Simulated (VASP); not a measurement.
Input of a VASP 6.6.1 run:

INCAR

```
ALGO = Normal
DIPOL = 0.5 0.5 0.500
EDIFF = 1E-6
EDIFFG = -0.01
ENCUT = 520
GGA = PS
IBRION = 2
IDIPOL = 3
ISIF = 2
ISMEAR = 1
KPAR = 4
LASPH = True
LCHARG = False
LDIPOL = True
LREAL = False
LWAVE = False
NELM = 120
NSW = 90
PREC = Accurate
SIGMA = 0.1
```

File KPOINTS:

```
k-points
0
Gamma
  13 13 1
```

File POSCAR:

```
VN
1.0
    2.8814177400      0.0000000000      0.0000000000
    0.0000000000      2.8814177400      0.0000000000
    0.0000000000      0.0000000000     24.1873500000
V N
6 6
Direct
    0.0000000000      0.0000000000      0.2894074800
    0.5000000000      0.5000000000      0.3736444900
    0.0000000000      0.0000000000      0.4578815000
    0.5000000000      0.5000000000      0.5421185000
    0.0000000000      0.0000000000      0.6263555100
    0.5000000000      0.5000000000      0.7105925200
    0.5000000000      0.5000000000      0.2894074800
    0.0000000000      0.0000000000      0.3736444900
    0.5000000000      0.5000000000      0.4578815000
    0.0000000000      0.0000000000      0.5421185000
    0.5000000000      0.5000000000      0.6263555100
    0.0000000000      0.0000000000      0.7105925200
```

Potentials or basis: VASP PAW PBE potentials, release 64 (V_sv, N).

Command:

```console
$ cat potpaw_PBE.64/V_sv/POTCAR potpaw_PBE.64/N/POTCAR > POTCAR
$ mpirun -np 4 vasp_std > vasp.out
```

Problem. Predict the energy gained by relaxing.

Solution. 61.4 meV/atom.

Problem. What does it give for the band gap on the k mesh?

Solution. None (metal or under the smearing width).

Forces in eV/Å, atoms in the order of the input:
```
V    0.000  0.000  0.003
V    0.000  0.000 -0.005
V    0.000  0.000  0.008
V    0.000  0.000 -0.008
V    0.000  0.000  0.005
V    0.000  0.000 -0.003
N    0.000  0.000  0.002
N    0.000  0.000 -0.003
N    0.000  0.000  0.000
N    0.000  0.000  0.000
N    0.000  0.000  0.003
N    0.000  0.000 -0.002
```

Caveat: the PAW data sets were made with another functional, which shifts forces and pressure a little; the run has no spin polarisation. With open d or f shells a metallic result of PBEsol can be an artefact of self-interaction; +U or a hybrid may open a gap.

The PBEsol relaxation behind this (12 atoms in its input) took 20 min of wall time on 4 MPI ranks of Intel Xeon Platinum 8488C (Sapphire Rapids). The host was shared, so the time is rough.
